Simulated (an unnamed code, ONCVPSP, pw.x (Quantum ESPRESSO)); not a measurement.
Equation-of-state test of one ONCV potential (Si)

silicon, optimised norm-conserving Vanderbilt (ONCV), made with ONCVPSP 4.0.1.1 (patched build) (PBE, scalar-relativistic). Core [Ne], reference 3s2 3p2. Waves: 3s: rc 1.70 bohr, ncon 3, nbas 6, qcut 4.2 1/bohr, 1 projector; 3p: rc 1.70 bohr, ncon 5, nbas 8, qcut 5.6 1/bohr, 2 projectors, debl 0.4 Ha; d scattering state at 0.08 Ha: rc 1.70 bohr, ncon 4, nbas 8, qcut 5.5 1/bohr, 2 projectors, debl 2.7 Ha. Local part: polynomial inside 1.15 bohr (lpopt 5, dvloc0 0 Ha). Core correction: none.

Crystal test: diamond Si in pw.x 7.5, no spin, 8³ k-points, Fermi–Dirac smearing 0.01 Ry, cutoffs 110/440 Ry. The reference is all-electron LAPW (unnamed code) with the same functional, mesh and smearing; V0 and B0 come from Birch–Murnaghan fits to the pressures at five volumes. Errors are pseudo minus all-electron; Δ is the rms difference of the E(V) curves that follow from these fits, minima aligned, over ±6 % about the mean V0. Mesh and smearing are coarse, so the numbers serve the comparison and aren't converged zero-temperature values; the lattice is a test structure that the element need not adopt.

All-electron: a0 = 5.469 Å (V0 = 20.45 Å³/atom), B0 = 88.5 GPa.

Q: How far does the potential miss the all-electron equation of state?

A: converged, but broken (pressure over 100 GPa off). The pressure does not cross zero within the volumes sampled, so no fit is given. The pseudo pressure rises with volume over the whole range, a mechanical instability. Note: ghosts flagged at negative energy: p at -59.7 eV; no localised positive-energy state flagged. A true bound ghost makes a file unfit for plane-wave use. A pressure error of this size marks a broken potential; the numbers have no physical meaning.

```
V (Å³/atom)  P all-electron (GPa)  P pseudo (GPa)
     19.440                  5.01         -173.96
     19.951                  2.31         -169.65
     20.463                 -0.05         -167.17
     20.975                 -2.12         -165.51
     21.486                 -3.93         -163.55
```

Q: At the middle volume, how do free energy and pressure move when the wave cutoff is lowered (ecutrho kept at four times it)?

A:

```csv
cutoff (Ry),shift of F (meV/atom),shift of P (GPa)
50,+20931.2,+71.30
66,+17617.2,-31.39
88,+2389.4,+13.99
```

Input at the middle volume:

```
&control
  calculation='scf', prefix='x', pseudo_dir='./', outdir='./tmp', tstress=.true., disk_io='low'
/
&system
  ibrav=0, nat=2, ntyp=1, ecutwfc=110, ecutrho=440, nbnd=11,
  occupations='smearing', smearing='fd', degauss=0.01
/
&electrons
  conv_thr=1e-09, mixing_beta=0.4, electron_maxstep=70
/
ATOMIC_SPECIES
Si 1.0 Si.UPF
CELL_PARAMETERS angstrom
  0.00000000 2.73520428 2.73520428
  2.73520428 0.00000000 2.73520428
  2.73520428 2.73520428 0.00000000
ATOMIC_POSITIONS crystal
Si 0.0000 0.0000 0.0000
Si 0.2500 0.2500 0.2500
K_POINTS automatic
8 8 8 0 0 0
```

```bash
pw.x < Si.scf.in > Si.scf.out
```

Lines of the output:

```
Message from routine setup:
     using ibrav=0 with symmetry is DISCOURAGED, use correct ibrav instead
     lattice parameter (alat)  =       7.3098  a.u.
     unit-cell volume          =     276.1823 (a.u.)^3
     number of electrons       =         8.00
     number of Kohn-Sham states=           11
     kinetic-energy cutoff     =     110.0000  Ry
     charge density cutoff     =     440.0000  Ry
     scf convergence threshold =      1.0E-09
     Exchange-correlation= PBE
     number of k points=    29  Fermi-Dirac smearing, width (Ry)=  0.0100
     iteration #  1     ecut=   110.00 Ry     beta= 0.40
     total energy              =     -24.66454877 Ry
     estimated scf accuracy    <      26.69164016 Ry
     iteration #  2     ecut=   110.00 Ry     beta= 0.40
     total energy              =     -18.24767048 Ry
     estimated scf accuracy    <       8.34042783 Ry
     iteration #  3     ecut=   110.00 Ry     beta= 0.40
     total energy              =     -32.85005447 Ry
     estimated scf accuracy    <      26.80152291 Ry
     iteration #  4     ecut=   110.00 Ry     beta= 0.40
     total energy              =     -28.04619007 Ry
     estimated scf accuracy    <      23.94208994 Ry
     iteration #  5     ecut=   110.00 Ry     beta= 0.40
     total energy              =     -28.64612497 Ry
     estimated scf accuracy    <      17.26746008 Ry
     iteration #  6     ecut=   110.00 Ry     beta= 0.40
     total energy              =     -26.09161655 Ry
     estimated scf accuracy    <      17.99479482 Ry
     iteration #  7     ecut=   110.00 Ry     beta= 0.40
     total energy              =     -22.54829996 Ry
     estimated scf accuracy    <      14.30332552 Ry
     iteration #  8     ecut=   110.00 Ry     beta= 0.40
     negative rho (up, down):  3.384E-04 0.000E+00
     total energy              =     -22.75697377 Ry
     estimated scf accuracy    <       1.42121600 Ry
     [... 24 iterations left out ...]
     iteration # 33     ecut=   110.00 Ry     beta= 0.40
     total energy              =     -23.33813098 Ry
     estimated scf accuracy    <       0.02843873 Ry
     iteration # 34     ecut=   110.00 Ry     beta= 0.40
     total energy              =     -23.33962349 Ry
     estimated scf accuracy    <       0.00128563 Ry
     iteration # 35     ecut=   110.00 Ry     beta= 0.40
     total energy              =     -23.33977559 Ry
     estimated scf accuracy    <       0.00001452 Ry
     iteration # 36     ecut=   110.00 Ry     beta= 0.40
     total energy              =     -23.33978144 Ry
     estimated scf accuracy    <       0.00003003 Ry
     iteration # 37     ecut=   110.00 Ry     beta= 0.40
     total energy              =     -23.33978141 Ry
     estimated scf accuracy    <       0.00000546 Ry
     iteration # 38     ecut=   110.00 Ry     beta= 0.40
     total energy              =     -23.33978195 Ry
     estimated scf accuracy    <          2.1E-09 Ry
     iteration # 39     ecut=   110.00 Ry     beta= 0.40
     total energy              =     -23.33978194 Ry
     estimated scf accuracy    <       0.00000009 Ry
     iteration # 40     ecut=   110.00 Ry     beta= 0.40
     the Fermi energy is     1.3171 ev
!    total energy              =     -23.33978195 Ry
     estimated scf accuracy    <          9.3E-11 Ry
     smearing contrib. (-TS)   =      -0.01562343 Ry
     The total energy is F=E-TS. E is the sum of the following terms:
     one-electron contribution =      -7.25557340 Ry
     hartree contribution      =       9.22337320 Ry
     xc contribution           =      -8.61710424 Ry
     ewald contribution        =     -16.67485408 Ry
     convergence has been achieved in  40 iterations
          total   stress  (Ry/bohr**3)                   (kbar)     P=    -1671.66
```

The run at the middle volume (29 k-points, 40 iterations) took about 4.6 min on one core of a shared host (Neoverse-N1, 64 threads, 124 GiB, load 58).
